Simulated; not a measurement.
# YbAg (CsCl type): zero-pressure volume and bulk modulus with RPBE + D4

What volume and stiffness does RPBE + D4 give for YbAg (CsCl type)?

Method: DFT RPBE + D4, scalar-relativistic, plane waves, PAW.

**1. The system as given**

Symmetry: Pm-3m, No. 221, cubic system. Conventional cell: a = 3.679 Å, b = 3.679 Å, c = 3.679 Å, α = 90.00°, β = 90.00°, γ = 90.00°. Around Yb (site symmetry m-3m) lie 8 Ag at 3.19 Å. Ag (site symmetry m-3m) is surrounded by 8 Yb at 3.19 Å.

Structure file:

```
Yb Ag
1.0
     3.67870    0.00000    0.00000
     0.00000    3.67870    0.00000
     0.00000    0.00000    3.67870
Yb Ag
1 1
Direct
  0.00000 0.00000 0.00000
  0.50000 0.50000 0.50000
```

An earlier run on this cell at PBE gave -0.24 GPa at 24.892 Å³/atom (8×8×8 mesh), no gap.

**2. At the given cell**

input.yaml reads:

```yaml
crystal:
  lattice:
    - [3.6786991306, 0.0, 0.0]
    - [0.0, 3.6786991306, 0.0]
    - [0.0, 0.0, 3.6786991306]
  atoms:
    - { symbol: Yb, position: [0.0, 0.0, 0.0] }
    - { symbol: Ag, position: [0.5, 0.5, 0.5] }
basis:
  ecutwfc: 420
  ecutrho_ratio: 4
kpoints:
  mp_grid: { grid: [8, 8, 8] }
hamiltonian:
  xc: rpbe
  dispersion: d4
scf:
  occupations: { method: gaussian, width: 0.05 }
output:
  forces: true
  stress: true
  eigenvalues: true
```

The run is started by

```bash
$ dft run input.yaml --threads 4 --pin off --max-ram 6144MiB --backend cpu --events-out ev --progress --plain --runs-dir out
```

Further steps of the session: A step to a new volume; A step to a new volume; Volume × 0.98 of the new zero; Volume × 1.02 of the new zero; Volume × 0.96 of the new zero; Volume × 1.04 of the new zero.

Before running it: what results should come out? Wanted: V0; B0; gap on the mesh; dispersion energy.

**Answer**, as computed:

| quantity | value |
| --- | --- |
| V0 | 24.143 Å³/atom |
| B0 | 48 GPa |
| gap on the mesh | none (metal) |
| dispersion energy | -602 meV/atom |
| time in all | 8.1 s |

What this shows: RPBE + D4 puts the minimum at 24.14 Å³/atom, -3.0 % from the cell given, which stood at -0.2 GPa under PBE, with a bulk modulus of 48 GPa. The PAW datasets were made for PBE. Spin polarisation wasn't allowed in this run. No U acts on the 4f shell, so its levels can lie too near the Fermi level. Spin–orbit coupling is left out, though the cell holds Yb; it splits the 4f levels.

Run times: 8 of the runs behind this (inputs of 2 atoms) needed 1 to 1.2 s of wall time each (median 1.1 s), on 4 threads of Arm Neoverse V1. For example: PBE single point, 1 s. The hosts were shared with other jobs. The program was a development build.
